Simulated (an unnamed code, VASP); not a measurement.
# Si26NiC27 (Ni_Si): VASP beside the unnamed code, part 2 of 2

Aim: how closely do two programs agree when they are given the same cell, functional and k mesh? Of the first pair: The structure shown is the start of the unnamed-code relaxation below; VASP solves that cell, so the two are compared at the walk's first step.

VASP 6.6.1 and the unnamed code.

So far. Step 5 (unnamed code: relaxation, r2SCAN): This is the run of step 2 again, met here at its other cell.

## (6) VASP: single point, r2SCAN, relaxed atoms in a fixed cell, pair 2

Level of this step: r2SCAN, spin-polarised from a ferromagnetic start; plane waves and PAW (Si, C, Ni) (VASP).

The same cell, functional and mesh now go to VASP, with its own data sets.

File INCAR:

```
SYSTEM = Si26NiC27
PREC = Accurate
ENCUT = 580
EDIFF = 1E-06
NELM = 200
ISMEAR = 0
SIGMA = 0.01
LREAL = Auto
ALGO = Normal
METAGGA = R2SCAN
LASPH = .TRUE.
NELECT = 221
NBANDS = 148
ISPIN = 2
MAGMOM = 0 0 0 0 -0 -0 0 -0 0 0 0 0 0 -0 0 0 0 0 0 0 0 0 0 0 0 0 -0 -0 -0 -0 0 -0 -0 -0 0.03 -0.01 -0 0 -0 -0 0.03 0 0.03 0.04 -0 -0 -0.01 -0 -0 -0 -0.01 -0 0 0.63
LMAXMIX = 4
LORBIT = 11
LWAVE = .FALSE.
LCHARG = .FALSE.
ISIF = 2
ISYM = 0
NUPDOWN = 1
GGA_COMPAT = .FALSE.
LMIXTAU = .TRUE.
```

File POSCAR:

```
Si26NiC27
1.0
    0.0000000000      6.5348887200      6.5348887200
    6.5348887200      0.0000000000      6.5348887200
    6.5348887200      6.5348887200      0.0000000000
Si C Ni
26 27 1
Direct
    0.9989143923      0.9991669742      0.0010462411
    0.9989526618      0.9992033733      0.3338667654
    0.0003892852      0.0015295377      0.6655129954
    0.9989516612      0.3319814403      0.0010864857
    0.9992692508      0.3322972536      0.3341905974
    0.9992718611      0.3323016075      0.6672916011
    0.0003813393      0.6636174860      0.0034296734
    0.9992698687      0.6654064574      0.3341926519
    0.0003700283      0.6636738137      0.6655723482
    0.3316165534      0.9991652236      0.0010518325
    0.3305944486      0.0015279647      0.3353096648
    0.3305555462      0.0014914314      0.6654733719
    0.3305933184      0.3334117799      0.0034268163
    0.3323755330      0.3322991958      0.3341918719
    0.3306482068      0.3333986300      0.6655676606
    0.3305570327      0.6635797307      0.0033884018
    0.3306526866      0.6636726318      0.3352928486
    0.6661494069      0.9991808541      0.0010709262
    0.6661327697      0.9991669013      0.3338298552
    0.6661349224      0.9991649296      0.6665304387
    0.6661324038      0.3319460495      0.0010484594
    0.6661717696      0.3319815743      0.3338664563
    0.6685016912      0.3334157362      0.6655125845
    0.6661349001      0.6646446434      0.0010520433
    0.6684996423      0.6636190875      0.3353080439
    0.6684622309      0.6635826319      0.6654765063
    0.0824580128      0.0822647382      0.0841515506
    0.0822039962      0.0827719125      0.4171238155
    0.0821981144      0.0827466323      0.7509701939
    0.0822016597      0.4152310954      0.0846682038
    0.0825610824      0.4155966633      0.4174786508
    0.0822299130      0.4152629101      0.7510127754
    0.0821962039      0.7490821995      0.0846371262
    0.0822335608      0.7491260248      0.4171555117
    0.0759677852      0.7512145397      0.7531193700
    0.4162489480      0.0818199016      0.0837183548
    0.4160552103      0.0827434489      0.4171159183
    0.4162257978      0.0817733776      0.7511451504
    0.4160508385      0.4152256882      0.0846397245
    0.4160964681      0.4152615390      0.4171511592
    0.4181898594      0.4089905417      0.7531147387
    0.4162296578      0.7492584519      0.0836640784
    0.4181906119      0.7512130166      0.4108995890
    0.4180008888      0.7510334885      0.7529271547
    0.7492217445      0.0822543038      0.0841403265
    0.7492375432      0.0822654120      0.4173735487
    0.7487953882      0.0818229721      0.7511669872
    0.7492359906      0.4154846857      0.0841526921
    0.7497440868      0.4152329414      0.4171213322
    0.7497179391      0.4152283758      0.7509689685
    0.7487883382      0.7492790400      0.0837148618
    0.7497113093      0.7490848621      0.4171171939
    0.7487418051      0.7492583733      0.7511467375
    0.3323939680      0.6654225910      0.6673243973
```

File KPOINTS:

```
Points of the shifted mesh
8
Reciprocal
 0.2500000000  0.2500000000  0.2500000000 1
 0.2500000000  0.2500000000  0.7500000000 1
 0.2500000000  0.7500000000  0.2500000000 1
 0.2500000000  0.7500000000  0.7500000000 1
 0.7500000000  0.2500000000  0.2500000000 1
 0.7500000000  0.2500000000  0.7500000000 1
 0.7500000000  0.7500000000  0.2500000000 1
 0.7500000000  0.7500000000  0.7500000000 1
```

Potentials, in the order of the species: Si, C and Ni (PBE family, release 64).

Started as:

```sh
$ export OMP_NUM_THREADS=3
$ mpirun -np 1 vasp_std
```

The log of the run:

```text
[banner, memory and clock lines left out]
running    1 mpi-ranks, on    1 nodes
[...]
Offloading initialized ...    1 GPUs detected
[...]
[... a notice as in an earlier step ...]

 LDA part: xc-table for (None), standard interpolation
 POSCAR, INCAR and KPOINTS ok, starting setup
[...]
entering main loop
       N       E                     dE             d eps       ncg     rms          rms(c)
DAV:   1     0.875282853922E+03    0.87528E+03   -0.10850E+05  4736   0.154E+03
DAV:   2    -0.490179172298E+03   -0.13655E+04   -0.12818E+04  5584   0.295E+02
DAV:   3    -0.614200855868E+03   -0.12402E+03   -0.12069E+03  5704   0.872E+01
DAV:   4    -0.618883544152E+03   -0.46827E+01   -0.46352E+01  5872   0.196E+01
DAV:   5    -0.619077156370E+03   -0.19361E+00   -0.19325E+00  6432   0.369E+00BRMIX: very serious problems
 the old and the new charge density differ
 old charge density:   222.00000 new  221.00000
    0.620E+01
DAV:   6    -0.587378726648E+03    0.31698E+02   -0.68877E+02  5928   0.116E+02    0.130E+02
DAV:   7    -0.559765158670E+03    0.27614E+02   -0.16437E+02  5384   0.271E+01    0.546E+01
DAV:   8    -0.528385006241E+03    0.31380E+02   -0.72115E+01  5960   0.613E+01    0.204E+01
DAV:   9    -0.529250962500E+03   -0.86596E+00   -0.20027E+01  6168   0.127E+01    0.130E+01
[...]
DAV:  18    -0.529300420104E+03   -0.14773E-04   -0.40502E-04  6696   0.667E-02    0.415E-02
DAV:  19    -0.529300423050E+03   -0.29460E-05   -0.33190E-05  5976   0.179E-02    0.196E-02
DAV:  20    -0.529300423641E+03   -0.59088E-06   -0.16704E-06  3576   0.572E-03
   1 F= -.52930042E+03 E0= -.52930042E+03  d E =-.156086E-13  mag=     1.0000
```

Hardware: 1 × NVIDIA H100 80GB HBM3 (shared with other runs) with 1 MPI rank × 3 threads of AMD EPYC 7R13 (Zen 3), shared host.

From OUTCAR (step 6):

```text
  FREE ENERGIE OF THE ION-ELECTRON SYSTEM (eV)
  ---------------------------------------------------
  free  energy   TOTEN  =      -529.3004236408 eV

  energy  without entropy=     -529.3004236408  energy(sigma->0) =     -529.30042364

 magnetization (x)
# of ion       s       p       d       tot
------------------------------------------
    1        0.000   0.000   0.000   0.000
    2        0.000   0.000   0.000   0.000
    3        0.001   0.001   0.000   0.002
    4        0.000   0.000   0.000   0.000
    5       -0.000  -0.000   0.000  -0.000
    6        0.000  -0.000   0.000  -0.000
    7        0.001   0.001   0.000   0.002
    8        0.000  -0.000   0.000  -0.000
    9        0.001   0.001   0.000   0.001
   10        0.000   0.000   0.000   0.000
   11        0.001   0.001   0.000   0.002
   12        0.001   0.002   0.000   0.002
   13        0.001   0.001   0.000   0.002
[...]
--------------------------------------------------
tot          0.048   0.145   0.585   0.778
```

The run ends at a pressure of -3.26 GPa, with forces up to 0.056 eV/Å.

## (7) Differences

What differs besides the data sets and the points named for the pairs above, as far as they apply: site moments are counted in spheres of each program's own size. Total energies have different zeros and are not compared.

Both answers:

```
                             quantity  unnamed  VASP  difference
total moment, fixed by the input (μB)    1.00  1.00        0.00
                  moment on Ni54 (μB)    0.63  0.65       -0.02
```

The largest component of a force difference here is 32 meV/Å. The cell carries a charge of +1 e against a uniform background, so its pressure also hangs on how the neutralising background is counted, and in a defect's cell a gap may be the spacing between its levels.

## (8) Outcome

```json
{
 "r.m.s. force difference (single point, r2SCAN, start cell, pair 1)": "1.6 % of the r.m.s. force",
 "difference in moment on Ni54 (single point, r2SCAN, relaxed atoms in a fixed cell, pair 2)": "-0.018 μB",
 "r.m.s. force difference (single point, r2SCAN, relaxed atoms in a fixed cell, pair 2)": "9.4 meV/Å"
}
```

In words: The r.m.s. force difference is 9.4 meV/Å (single point, r2SCAN, relaxed atoms in a fixed cell, pair 2), within the 12 meV/Å picked in this series as the mark of a large difference. The data sets hold unlike numbers of valence electrons (229 in the unnamed code and 221 in VASP), so part of the differences may come from the potentials. Such differences can come from data sets, numerical settings and the points named under the comparisons, not from the functional's error against experiment.

[Lines on the potential files, build, host, timing and source positions are cut from VASP's logs without a mark.]

[Logs are printed without paths, hosts, clocks, repeated set-up lines and the standing remarks that a program may print on its own settings, such as how far it seeks lower states.]

[Hosts, paths, dates, database ids (printed as entryN), source tags and the programs' standing remarks are cut or masked in the printed files.]

[VASP runs that did not converge can be left out without a line of their own.]
